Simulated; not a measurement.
A crystal relaxed with r2SCAN has space group Cm (No. 8) and a = 12.361 Å, b = 8.530 Å, c = 4.469 Å, β = 93.8°.

| atom | site | x | y | z |
| --- | --- | --- | --- | --- |
| Ge | 2a | 0.5017 | 0.0000 | 0.9879 |
| Te | 2a | 0.7332 | 0.0000 | 0.0605 |
| Ge | 4b | 0.2564 | 0.7522 | 0.4770 |
| Te | 4b | 0.4840 | 0.7599 | 0.5519 |
| Xx | 2a | 0.9992 | 0.0000 | 0.0045 |
| Te | 2a | 0.2432 | 0.0000 | 0.0572 |

With r2SCAN the gap is 0.53 eV and direct, at Γ. HSE06 gives a direct gap of 0.72 eV at Γ. With PBE the valence top lies at A–Γ (0.30 of the way from A) and the conduction bottom at Γ, 0.41 eV higher; the smallest vertical gap, at Γ, is 0.43 eV. Least and direct gap differ so little that the kind isn't settled. Meshes: r2SCAN 4×4×6, HSE06 2×2×4, PBE 4×4×6.

Question: Which element is Xx?
A. Zr
B. Hf
C. Sn
D. C

Answer: C. Xx is Sn: an 8-atom cell of SnGe3Te4 built on rhombohedral GeTe (relaxed group Cm). Ge has 3 Te at 2.83–2.86 Å; Te has 3 Ge at 2.85–2.86 Å and 1 Sn at 3.31 Å; Ge has 3 Te at 2.81–2.85 Å; Te has 2 Ge at 2.81–2.83 Å and 2 Sn at 3.00–3.32 Å; Sn has 6 Te at 3.00–3.32 Å; Te has 2 Ge at 2.82 Å and 1 Sn at 3.01 Å.

The calculation is spin-unpolarised, and the structure need not be a phase that has been made.

No spin-orbit coupling is included; it can move band edges with weight on the heavy atoms by tenths of an eV.

The meshes of the hybrids are coarse, so their gaps aren't converged to the digits shown.

Wall-clock times with 8 atoms in the input: PBE band structure, 42 s on 2 threads; r2SCAN single point, 43 s on 2 threads; HSE06 single point, 76 s on one NVIDIA H100 GPU, with 2 threads; PBE relaxation, 1.9 min on 2 threads; r2SCAN relaxation, 3.7 min on 2 threads. They ran on 2 threads of AMD EPYC 7R13 (Zen 3), plus one NVIDIA H100 GPU for one of the runs. This isn't a like-for-like benchmark. The hosts were shared, and the program was a development build.
